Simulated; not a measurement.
## MoP, one cell by several methods

```
Mo P
1.0
     3.04768    0.00000    0.00000
    -1.52384    2.63937    0.00000
     0.00000    0.00000    8.12037
Mo P
2 2
Direct
  0.33333 0.66667 0.03752
  0.66667 0.33333 0.53752
  0.33333 0.66667 0.33848
  0.66667 0.33333 0.83848
```

Atoms are numbered in the order listed.

Conventional cell: a = 3.048 Å, b = 3.048 Å, c = 8.120 Å, α = 90.00°, β = 90.00°, γ = 120.00°. Mo (atom 1) is surrounded by 4 P at 2.39 to 2.44 Å. P (atom 3) has 4 Mo at 2.39 to 2.44 Å as nearest neighbours.

The structure comes from a relaxation in the same program, started in the wurtzite type, and has space group P6_3mc. Whether it is a known phase or the ground state wasn't checked.

All numbers are computed: DFT, PBE, PAW with the program's default frozen-core files, scalar-relativistic; DFT, PBE, all-electron PAW with datasets made for the crystal, scalar-relativistic; DFT, PBE, all-electron LAPW, scalar-relativistic.

For PAW: a Γ-centred 10×10×5 k mesh, Fermi–Dirac smearing of 0.05 eV, cutoff 420 eV, no spin polarisation. The crystal-made all-electron datasets (AE datasets) take a cutoff of 300 eV at this cell. LAPW targets a basis error of 1 meV/atom. The runs share mesh, smearing and spin set-up. Plane-wave (PAW) pressures include the program's estimate of the Pulay term.

Stress and pressure are positive in compression.

No spin–orbit coupling: at heavy atoms the gradients can be off by tens of per cent for that reason.

In a metal, gradients converge slowly with the k mesh: the values move by tens of per cent from one mesh to another, at times in sign, so only the comparison on one mesh counts.

Levels count from the Fermi level.

| quantity | PAW | AE datasets | LAPW |
| --- | --- | --- | --- |
| pressure (GPa) | 0.00 | 0.03 | 0.03 |
| highest filled level at Γ (eV) | -0.664 | -0.665 | -0.665 |
| lowest empty level at Γ (eV) | 0.425 | 0.426 | 0.426 |
| highest filled level at M (eV) | -0.237 | -0.237 | -0.237 |
| lowest empty level at M (eV) | 0.906 | 0.907 | 0.907 |
| field gradient Vzz at Mo1 (10²¹ V/m²) | ? | ? | – |
| field gradient Vzz at P3 (10²¹ V/m²) | -6.16 | -6.21 | – |

(1) What belongs in the row "field gradient Vzz at Mo1 (10²¹ V/m²)", column "AE datasets"?

(2) Fill in "PAW" for the row "field gradient Vzz at Mo1 (10²¹ V/m²)".

## Answers

(1) -7.78.

(2) -7.62.

Timing: 3 timed runs behind this (inputs of 4 atoms) took 28 to 41 s of wall time each, on one thread (processor not recorded). The program was a development build.
